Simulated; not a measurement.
Single sheet of Ta2NF2 (a trial structure of the M2XT2 fcc type):

```xyz
5
Lattice="3.2804 0.0000 0.0000 -1.6402 2.8409 0.0000 0.0000 0.0000 34.0000" Properties=species:S:1:pos:R:3 pbc="T T F"
Ta    0.0000    1.8939   17.9948
Ta    1.6402    0.9470   16.0052
N     0.0000    0.0000   17.0000
F     1.6402    0.9470   19.3320
F     0.0000    1.8939   14.6680
```

Theory: DFT PBE+D3(BJ), scalar-relativistic, plane waves, PAW. Cutoff 420 eV; k points 12×12×1 on the computed 10-atom cell (Γ-centred); Gaussian smearing, width 0.10 eV; no spin polarisation. The sheet is isolated along c (Coulomb cut-off).

Two copies are stacked at this cell; shifts count in fractions of a and b, turns are about the origin, and heights relax. Binding counts from two free sheets, negative where bound; one atom of each layer keeps its place in the plane.

(1) What binding, spacing and gap does each stacking have?

Spin-orbit coupling is left out, which matters for the bands of heavy elements. Spin polarisation was left out, and a magnetic state may lie lower.

## Answers

(1)
```
                                                       stacking binding (meV/Å²) centre to centre (Å) between outer atoms (Å) gap (mesh and path)
                                  Upper layer shifted by (0, 0)             -30.2                  6.72                     2.08  none (metal or semimetal)
                          Upper layer shifted by (0.333, 0.667)             -19.0                  7.44                     2.79  none (metal or semimetal)
                          Upper layer shifted by (0.667, 0.333)             -27.9                  6.80                     2.16  none (metal or semimetal)
                                Upper layer shifted by (0.5, 0)             -22.2                  7.18                     2.54  none (metal or semimetal)
        Upper layer turned by 180 degrees and shifted by (0, 0)             -18.9                  7.44                     2.79  none (metal or semimetal)
Upper layer turned by 180 degrees and shifted by (0.333, 0.667)             -29.1                  6.76                     2.13  none (metal or semimetal)
Upper layer turned by 180 degrees and shifted by (0.667, 0.333)             -29.1                  6.77                     2.13  none (metal or semimetal)
```

Wall time of the runs, where recorded: PBE+D3(BJ) cell relaxation (5 atoms), 1.8 min; PBE+D3(BJ) relaxation (7 runs, 10 atoms), 7.4 to 19 min each. They ran on 2 threads of Arm Neoverse N1. Launch command: `dft run input.yaml --threads 2 --pin off --max-ram 6144MiB --backend cpu --events-out ev --progress --plain --runs-dir out`. Each time covers all that its run computed. The hosts were shared, and the program was a development build.
